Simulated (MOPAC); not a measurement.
# AlGaAs2 at PM7: moving one setting at a time

Which settings matter? One reference run, then one change at a time; some changes are unwise on purpose.

Computed with MOPAC 23.2.5 (PM7, atoms fixed, no spin polarisation, unless a step's input says otherwise).

## 1. The structure to begin with

The structure is tetragonal, space group P-4m2 (No. 115). The conventional cell has a = 4.016 Å, b = 4.016 Å, c = 5.662 Å, α = 90.00°, β = 90.00°, γ = 90.00°. Around Al (site symmetry -4m2) lie 4 As at 2.45 Å. Around As (site symmetry 2mm) lie 2 Al at 2.45 Å and 2 Ga at 2.46 Å. Around Ga (site symmetry -4m2) lie 4 As at 2.46 Å.

Coordinates:

```xyz
4
Lattice="4.0155 0.0000 0.0000 0.0000 4.0155 0.0000 0.0000 0.0000 5.6623" Properties=species:S:1:pos:R:3 pbc="T T T"
Al    0.0000    0.0000    0.0000
As    0.0000    2.0078    1.4115
Ga    2.0078    2.0078    2.8312
As    2.0078    0.0000    4.2509
```

The structure type (ordered alloy on zincblende lattice) is imposed and need not be the compound's stable one.

## 2. The reference run

The gap of PM6 and PM7 is a difference of Hartree-Fock-like orbital energies, with no screening; it often comes out too large, and it hangs on the parameters.

File run.mop:

```
PM7 1SCF GRADIENTS AUX(PRECISION=6) THREADS=1
crystal as a cluster of 3x3x2 conventional cells

Al 0.000000 1 0.000000 1 0.000000 1
As 0.000000 1 2.007756 1 1.411450 1
Ga 2.007756 1 2.007756 1 2.831152 1
As 2.007756 1 0.000000 1 4.250853 1
Al 0.000000 1 0.000000 1 5.662303 1
As 0.000000 1 2.007756 1 7.073753 1
Ga 2.007756 1 2.007756 1 8.493455 1
As 2.007756 1 0.000000 1 9.913157 1
Al 0.000000 1 4.015512 1 0.000000 1
As 0.000000 1 6.023267 1 1.411450 1
Ga 2.007756 1 6.023267 1 2.831152 1
As 2.007756 1 4.015512 1 4.250853 1
Al 0.000000 1 4.015512 1 5.662303 1
As 0.000000 1 6.023267 1 7.073753 1
Ga 2.007756 1 6.023267 1 8.493455 1
As 2.007756 1 4.015512 1 9.913157 1
Al 0.000000 1 8.031023 1 0.000000 1
As 0.000000 1 10.038779 1 1.411450 1
Ga 2.007756 1 10.038779 1 2.831152 1
As 2.007756 1 8.031023 1 4.250853 1
Al 0.000000 1 8.031023 1 5.662303 1
As 0.000000 1 10.038779 1 7.073753 1
Ga 2.007756 1 10.038779 1 8.493455 1
As 2.007756 1 8.031023 1 9.913157 1
Al 4.015512 1 0.000000 1 0.000000 1
As 4.015512 1 2.007756 1 1.411450 1
Ga 6.023267 1 2.007756 1 2.831152 1
As 6.023267 1 0.000000 1 4.250853 1
Al 4.015512 1 0.000000 1 5.662303 1
As 4.015512 1 2.007756 1 7.073753 1
Ga 6.023267 1 2.007756 1 8.493455 1
As 6.023267 1 0.000000 1 9.913157 1
Al 4.015512 1 4.015512 1 0.000000 1
As 4.015512 1 6.023267 1 1.411450 1
Ga 6.023267 1 6.023267 1 2.831152 1
As 6.023267 1 4.015512 1 4.250853 1
Al 4.015512 1 4.015512 1 5.662303 1
As 4.015512 1 6.023267 1 7.073753 1
Ga 6.023267 1 6.023267 1 8.493455 1
As 6.023267 1 4.015512 1 9.913157 1
Al 4.015512 1 8.031023 1 0.000000 1
As 4.015512 1 10.038779 1 1.411450 1
Ga 6.023267 1 10.038779 1 2.831152 1
As 6.023267 1 8.031023 1 4.250853 1
Al 4.015512 1 8.031023 1 5.662303 1
As 4.015512 1 10.038779 1 7.073753 1
Ga 6.023267 1 10.038779 1 8.493455 1
As 6.023267 1 8.031023 1 9.913157 1
Al 8.031023 1 0.000000 1 0.000000 1
As 8.031023 1 2.007756 1 1.411450 1
Ga 10.038779 1 2.007756 1 2.831152 1
As 10.038779 1 0.000000 1 4.250853 1
Al 8.031023 1 0.000000 1 5.662303 1
As 8.031023 1 2.007756 1 7.073753 1
Ga 10.038779 1 2.007756 1 8.493455 1
As 10.038779 1 0.000000 1 9.913157 1
Al 8.031023 1 4.015512 1 0.000000 1
As 8.031023 1 6.023267 1 1.411450 1
Ga 10.038779 1 6.023267 1 2.831152 1
As 10.038779 1 4.015512 1 4.250853 1
Al 8.031023 1 4.015512 1 5.662303 1
As 8.031023 1 6.023267 1 7.073753 1
Ga 10.038779 1 6.023267 1 8.493455 1
As 10.038779 1 4.015512 1 9.913157 1
Al 8.031023 1 8.031023 1 0.000000 1
As 8.031023 1 10.038779 1 1.411450 1
Ga 10.038779 1 10.038779 1 2.831152 1
As 10.038779 1 8.031023 1 4.250853 1
Al 8.031023 1 8.031023 1 5.662303 1
As 8.031023 1 10.038779 1 7.073753 1
Ga 10.038779 1 10.038779 1 8.493455 1
As 10.038779 1 8.031023 1 9.913157 1
Tv 12.046535 1 0.000000 1 0.000000 1
Tv 0.000000 1 12.046535 1 0.000000 1
Tv 0.000000 1 0.000000 1 11.324607 1
```

Run with:

```console
> mopac run.mop
```

What it wrote (excerpt; [...] marks lines left out):

```text
[...]
           Empirical Formula: Al18 As36 Ga18  =    72 atoms
[...]
     SCF FIELD WAS ACHIEVED
[...]
                                                       MOPAC v23.2.5 Linux
          FINAL HEAT OF FORMATION =       -622.18744 KCAL/MOL =   -2603.23225 KJ/MOL
          H.o.F. per unit cell    =        -34.56597 KCAL, for 18 unit cells, unit cell = Al1 As2 Ga1
          GRADIENT NORM           =        125.25302          =       14.76121 PER ATOM
          IONIZATION POTENTIAL    =          8.438265 EV
          HOMO LUMO ENERGIES (EV) =         -8.438 -3.701
          NO. OF FILLED LEVELS    =        144
          MOLECULAR WEIGHT        =       4438.0753         POINT GROUP:  C1
          VOLUME OF UNIT CELL     =       1643.416 CUBIC ANGSTROMS
          DENSITY                 =          4.484 GRAMS/CC
                              A   =         12.047 ANGSTROMS
                              B   =         12.047 ANGSTROMS
                              C   =         11.325 ANGSTROMS
[...]
                             CARTESIAN COORDINATES
   1   Al        0.000000000     0.000000000     0.000000000
   2   As        0.000000000     2.007756000     1.411450000
   3   Ga        2.007756000     2.007756000     2.831152000
   4   As        2.007756000     0.000000000     4.250853000
   5   Al        0.000000000     0.000000000     5.662303000
   6   As        0.000000000     2.007756000     7.073753000
   7   Ga        2.007756000     2.007756000     8.493455000
   8   As        2.007756000     0.000000000     9.913157000
   9   Al        0.000000000     4.015512000     0.000000000
  10   As        0.000000000     6.023267000     1.411450000
  11   Ga        2.007756000     6.023267000     2.831152000
  12   As        2.007756000     4.015512000     4.250853000
  13   Al        0.000000000     4.015512000     5.662303000
[...]
              NET ATOMIC CHARGES AND DIPOLE CONTRIBUTIONS
  ATOM NO.   TYPE          CHARGE      No. of ELECS.   s-Pop       p-Pop       d-Pop
    1         Al          -0.937169        3.9372     0.26026     3.23332     0.44359
    2         As           0.307555        4.6924     1.30649     3.31911     0.06685
    3         Ga           0.321963        2.6780     0.99915     1.67888
    4         As           0.307555        4.6924     1.30649     3.31911     0.06685
    5         Al          -0.937168        3.9372     0.26026     3.23332     0.44359
    6         As           0.307553        4.6924     1.30650     3.31909     0.06685
    7         Ga           0.321962        2.6780     0.99915     1.67889
    8         As           0.307552        4.6924     1.30650     3.31909     0.06685
    9         Al          -0.937088        3.9371     0.26017     3.23331     0.44361
   10         As           0.307612        4.6924     1.30645     3.31910     0.06684
   11         Ga           0.321967        2.6780     0.99915     1.67888
   12         As           0.307573        4.6924     1.30652     3.31906     0.06685
[...]
 * JOB ENDED NORMALLY *
[...]
```

Wall time 42 s (1 thread of Arm Neoverse V1, shared host); peak memory 0.09 GiB.

Gap 4.74 eV. The 72 atoms of the cluster fold only a few k-points onto the zone centre, so gap and energy may not be converged in the cluster's size. The state is unphysical (charges of As +0.31, Ga +0.32, Al -0.94), so these numbers say nothing of the crystal.

## 3. Change: method = MNDO

run.mop: that of step 2 with these lines changed.

```diff
@@ -1,2 +1,2 @@
-PM7 1SCF GRADIENTS AUX(PRECISION=6) THREADS=1
+MNDO 1SCF GRADIENTS AUX(PRECISION=6) THREADS=1
 crystal as a cluster of 3x3x2 conventional cells
```

Run with:

```console
> mopac run.mop
```

What it wrote (excerpt; [...] marks lines left out):

```text
[...]
           Empirical Formula: Al18 As36 Ga18  =    72 atoms
[...]
     SCF FIELD WAS ACHIEVED
[...]
                                                       MOPAC v23.2.5 Linux
          FINAL HEAT OF FORMATION =      -2576.18381 KCAL/MOL =  -10778.75307 KJ/MOL
          H.o.F. per unit cell    =       -143.12132 KCAL, for 18 unit cells, unit cell = Al1 As2 Ga1
          GRADIENT NORM           =        366.86599          =       43.23557 PER ATOM
          IONIZATION POTENTIAL    =         10.365413 EV
          HOMO LUMO ENERGIES (EV) =        -10.365 -7.599
          NO. OF FILLED LEVELS    =        144
          MOLECULAR WEIGHT        =       4438.0753         POINT GROUP:  C1
          VOLUME OF UNIT CELL     =       1643.416 CUBIC ANGSTROMS
          DENSITY                 =          4.484 GRAMS/CC
                              A   =         12.047 ANGSTROMS
                              B   =         12.047 ANGSTROMS
                              C   =         11.325 ANGSTROMS
[...]
              NET ATOMIC CHARGES AND DIPOLE CONTRIBUTIONS
  ATOM NO.   TYPE          CHARGE      No. of ELECS.   s-Pop       p-Pop
    1         Al           1.470244        1.5298     0.72846     0.80129
    2         As          -1.254352        6.2544     1.88142     4.37294
    3         Ga           1.038623        1.9614     0.32562     1.63575
    4         As          -1.254020        6.2540     1.88145     4.37257
    5         Al           1.470125        1.5299     0.72858     0.80130
    6         As          -1.254182        6.2542     1.88141     4.37277
    7         Ga           1.038697        1.9613     0.32555     1.63575
    8         As          -1.254514        6.2545     1.88137     4.37314
    9         Al           1.469922        1.5301     0.72869     0.80139
   10         As          -1.253721        6.2537     1.88142     4.37230
   11         Ga           1.038662        1.9613     0.32558     1.63576
   12         As          -1.254013        6.2540     1.88141     4.37260
[...]
 * JOB ENDED NORMALLY *
[...]
```

It took 4 s on 1 thread of Arm Neoverse V1, shared host; peak memory 0.025 GiB.

Totals of another method or basis aren't compared here.

## 4. Change: CUTOFP = 10

run.mop: that of step 3 with these lines changed.

```diff
@@ -1,2 +1,2 @@
-MNDO 1SCF GRADIENTS AUX(PRECISION=6) THREADS=1
+PM7 1SCF CUTOFP=10 GRADIENTS AUX(PRECISION=6) THREADS=1
 crystal as a cluster of 3x3x2 conventional cells
```

Run with:

```console
> mopac run.mop
```

What it wrote (excerpt; [...] marks lines left out):

```text
[...]
           Empirical Formula: Al18 As36 Ga18  =    72 atoms
[...]
     SCF FIELD WAS ACHIEVED
[...]
                                                       MOPAC v23.2.5 Linux
          FINAL HEAT OF FORMATION =       -632.64027 KCAL/MOL =   -2646.96687 KJ/MOL
          H.o.F. per unit cell    =        -35.14668 KCAL, for 18 unit cells, unit cell = Al1 As2 Ga1
          GRADIENT NORM           =        172.23768          =       20.29841 PER ATOM
          IONIZATION POTENTIAL    =          8.408840 EV
          HOMO LUMO ENERGIES (EV) =         -8.409 -3.797
          NO. OF FILLED LEVELS    =        144
          MOLECULAR WEIGHT        =       4438.0753         POINT GROUP:  C1
          VOLUME OF UNIT CELL     =       1643.416 CUBIC ANGSTROMS
          DENSITY                 =          4.484 GRAMS/CC
                              A   =         12.047 ANGSTROMS
                              B   =         12.047 ANGSTROMS
                              C   =         11.325 ANGSTROMS
[...]
              NET ATOMIC CHARGES AND DIPOLE CONTRIBUTIONS
  ATOM NO.   TYPE          CHARGE      No. of ELECS.   s-Pop       p-Pop       d-Pop
    1         Al          -1.014972        4.0150     0.26355     3.32164     0.42979
    2         As           0.352677        4.6473     1.30180     3.27950     0.06603
    3         Ga           0.309539        2.6905     0.99999     1.69047
    4         As           0.352677        4.6473     1.30180     3.27950     0.06603
    5         Al          -1.014972        4.0150     0.26355     3.32164     0.42979
    6         As           0.352676        4.6473     1.30181     3.27948     0.06603
    7         Ga           0.309539        2.6905     0.99999     1.69047
    8         As           0.352675        4.6473     1.30181     3.27948     0.06603
    9         Al          -1.014890        4.0149     0.26346     3.32163     0.42981
   10         As           0.352718        4.6473     1.30176     3.27950     0.06602
   11         Ga           0.309535        2.6905     0.99999     1.69047
   12         As           0.352675        4.6473     1.30184     3.27947     0.06602
[...]
 * JOB ENDED NORMALLY *
[...]
```

It took 43 s on 1 thread of Arm Neoverse V1, shared host; peak memory 0.088 GiB.

Against the reference run the gap moves by -0.12 eV and the energy by -6.3 meV/atom. The state is unphysical (charges of As +0.35, Ga +0.31, Al -1.01), so these numbers say nothing of the crystal.

## 5. Change: method = RM1

run.mop: that of step 4 with these lines changed.

```diff
@@ -1,2 +1,2 @@
-PM7 1SCF CUTOFP=10 GRADIENTS AUX(PRECISION=6) THREADS=1
+RM1 1SCF GRADIENTS AUX(PRECISION=6) THREADS=1
 crystal as a cluster of 3x3x2 conventional cells
```

Run with:

```console
> mopac run.mop
```

What it wrote:

```text
[... start of the log left out ...]
    65        Al          8.0310      8.0310      0.0000
    66        As          8.0310     10.0388      1.4115
    67        Ga         10.0388     10.0388      2.8312
    68        As         10.0388      8.0310      4.2509
    69        Al          8.0310      8.0310      5.6623
    70        As          8.0310     10.0388      7.0738
    71        Ga         10.0388     10.0388      8.4935
    72        As         10.0388      8.0310      9.9132

 DATA ARE NOT AVAILABLE FOR ELEMENT NO. 13
 DATA ARE NOT AVAILABLE FOR ELEMENT NO. 31
 DATA ARE NOT AVAILABLE FOR ELEMENT NO. 33

          SOME ELEMENTS HAVE BEEN SPECIFIED FOR WHICH
          NO PARAMETERS ARE AVAILABLE.  CALCULATION STOPPED.

          Parameters for some elements are missing

           Empirical Formula: Al18 As36 Ga18  =    72 atoms

 ******************************************************************************
 *                                                                            *
 *     Error and normal termination messages reported in this calculation     *
 *                                                                            *
 * Parameters for some elements are missing                                   *
 * JOB ENDED NORMALLY                                                         *
 *                                                                            *
 ******************************************************************************

 TOTAL JOB TIME:             0.01 SECONDS

 == MOPAC DONE ==
```

Run time: 0.08 s. Hardware: 1 thread of Arm Neoverse V1, shared host; peak memory 0.013 GiB.

The program refused the job: «Parameters for some elements are missing».

## 6. Change: method = AM1

run.mop: that of step 5 with these lines changed.

```diff
@@ -1,2 +1,2 @@
-RM1 1SCF GRADIENTS AUX(PRECISION=6) THREADS=1
+AM1 1SCF GRADIENTS AUX(PRECISION=6) THREADS=1
 crystal as a cluster of 3x3x2 conventional cells
```

Run with:

```console
> mopac run.mop
```

What it wrote (excerpt; [...] marks lines left out):

```text
[...]
           Empirical Formula: Al18 As36 Ga18  =    72 atoms
[...]
     SCF FIELD WAS ACHIEVED
[...]
                                                       MOPAC v23.2.5 Linux
          FINAL HEAT OF FORMATION =      -2606.94866 KCAL/MOL =  -10907.47321 KJ/MOL
          H.o.F. per unit cell    =       -144.83048 KCAL, for 18 unit cells, unit cell = Al1 As2 Ga1
          GRADIENT NORM           =       1106.12055          =       130.35756 PER ATOM
          IONIZATION POTENTIAL    =         11.749953 EV
          HOMO LUMO ENERGIES (EV) =        -11.750 -7.741
          NO. OF FILLED LEVELS    =        144
          MOLECULAR WEIGHT        =       4438.0753         POINT GROUP:  C1
          VOLUME OF UNIT CELL     =       1643.416 CUBIC ANGSTROMS
          DENSITY                 =          4.484 GRAMS/CC
                              A   =         12.047 ANGSTROMS
                              B   =         12.047 ANGSTROMS
                              C   =         11.325 ANGSTROMS
[...]
              NET ATOMIC CHARGES AND DIPOLE CONTRIBUTIONS
  ATOM NO.   TYPE          CHARGE      No. of ELECS.   s-Pop       p-Pop
    1         Al          -2.984433        5.9844     1.37441     4.61003
    2         As           1.906185        3.0938     1.37102     1.72280
    3         Ga          -0.829187        3.8292     0.07176     3.75743
    4         As           1.906154        3.0938     1.37103     1.72282
    5         Al          -2.984367        5.9844     1.37440     4.60996
    6         As           1.906951        3.0930     1.37074     1.72231
    7         Ga          -0.829267        3.8293     0.07176     3.75751
    8         As           1.906981        3.0930     1.37073     1.72229
    9         Al          -2.983413        5.9834     1.37453     4.60888
   10         As           1.905760        3.0942     1.37101     1.72323
   11         Ga          -0.829581        3.8296     0.07169     3.75789
   12         As           1.905637        3.0944     1.37198     1.72239
[...]
 * JOB ENDED NORMALLY *
[...]
```

It took 11 s on 1 thread of Arm Neoverse V1, shared host; peak memory 0.024 GiB.

Totals of another method or basis aren't compared here. The state is unphysical (charges of As +1.91, Ga -0.83, Al -2.98), so these numbers say nothing of the crystal.

## 7. Change: method = PM8

run.mop: that of step 6 with these lines changed.

```diff
@@ -1,2 +1,2 @@
-AM1 1SCF GRADIENTS AUX(PRECISION=6) THREADS=1
+PM8 1SCF GRADIENTS AUX(PRECISION=6) THREADS=1
 crystal as a cluster of 3x3x2 conventional cells
```

Run with:

```console
> mopac run.mop
```

What it wrote:

```text
[... start of the log left out ...]
    65        Al          8.0310      8.0310      0.0000
    66        As          8.0310     10.0388      1.4115
    67        Ga         10.0388     10.0388      2.8312
    68        As         10.0388      8.0310      4.2509
    69        Al          8.0310      8.0310      5.6623
    70        As          8.0310     10.0388      7.0738
    71        Ga         10.0388     10.0388      8.4935
    72        As         10.0388      8.0310      9.9132

 DATA ARE NOT AVAILABLE FOR ELEMENT NO. 13
 DATA ARE NOT AVAILABLE FOR ELEMENT NO. 31
 DATA ARE NOT AVAILABLE FOR ELEMENT NO. 33

          SOME ELEMENTS HAVE BEEN SPECIFIED FOR WHICH
          NO PARAMETERS ARE AVAILABLE.  CALCULATION STOPPED.

          Parameters for some elements are missing

           Empirical Formula: Al18 As36 Ga18  =    72 atoms

 ******************************************************************************
 *                                                                            *
 *     Error and normal termination messages reported in this calculation     *
 *                                                                            *
 * Parameters for some elements are missing                                   *
 * JOB ENDED NORMALLY                                                         *
 *                                                                            *
 ******************************************************************************

 TOTAL JOB TIME:             0.00 SECONDS

 == MOPAC DONE ==
```

Wall time 0.06 s (1 thread of Arm Neoverse V1, shared host); peak memory 0.014 GiB.

The program refused the job: «Parameters for some elements are missing».

## 8. Change: cluster = 1x1x1

File run.mop:

```
PM7 1SCF GRADIENTS AUX(PRECISION=6) THREADS=1
crystal as a cluster of 1x1x1 conventional cells

Al 0.000000 1 0.000000 1 0.000000 1
As 0.000000 1 2.007756 1 1.411450 1
Ga 2.007756 1 2.007756 1 2.831152 1
As 2.007756 1 0.000000 1 4.250853 1
Tv 4.015512 1 0.000000 1 0.000000 1
Tv 0.000000 1 4.015512 1 0.000000 1
Tv 0.000000 1 0.000000 1 5.662303 1
```

Run with:

```console
> mopac run.mop
```

What it wrote:

```text
[... start of the log left out ...]

          CARTESIAN COORDINATES

    NO.       ATOM           X           Y           Z

     1        Al          0.0000      0.0000      0.0000
     2        As          0.0000      2.0078      1.4115
     3        Ga          2.0078      2.0078      2.8312
     4        As          2.0078      0.0000      4.2509

 General Reference for PM7:
 "Optimization of Parameters for Semiempirical Methods VI: More Modifications to the
 NDDO Approximations and Re-optimization of Parameters", J. J. P. Stewart, J. Mol. Mod., 1:32, 19 (2013)

           Empirical Formula: Al As2 Ga  =     4 atoms

          Excessive size of lattice vector summation
          To avoid this problem, pack atoms more tightly in the central unit cell (try MAKPOL)
          To over-ride this safety check, add keyword 'GEO-OK'

 ******************************************************************************
 *                                                                            *
 *     Error and normal termination messages reported in this calculation     *
 *                                                                            *
 * Excessive size of lattice vector summation                                 *
 * JOB ENDED NORMALLY                                                         *
 *                                                                            *
 ******************************************************************************

 TOTAL JOB TIME:             0.00 SECONDS

 == MOPAC DONE ==
```

Run time: 0.05 s. Hardware: 1 thread of Arm Neoverse V1, shared host; peak memory 0.014 GiB.

The program refused the job: «Excessive size of lattice vector summation».

## 9. What moved

| change | ends | gap (eV) | energy (meV/atom) | pressure (GPa) | time |
| --- | --- | --- | --- | --- | --- |
| none | converged | 4.74 | 0 | – | 42 s |
| method = MNDO | converged | -1.97 | – | – | 4 s |
| CUTOFP = 10 | converged | -0.12 | -6.3 | – | 43 s |
| method = RM1 | refused | – | – | – | 0.08 s |
| method = AM1 | converged | -0.73 | – | – | 11 s |
| method = PM8 | refused | – | – | – | 0.06 s |
| cluster = 1x1x1 | refused | – | – | – | 0.05 s |

The first row holds values, the others changes from it. Keys are the program's: temperature in eV (tblite) or K (CP2K), cutoffs in Ry, CUTOFP in Å. CUTOFP = 10 moves the energy by -6.3 meV/atom. 3 of the 6 changes gave no result. The reference state itself is unphysical, so no row gives a property of the crystal; the table shows only how the method answers to its settings.
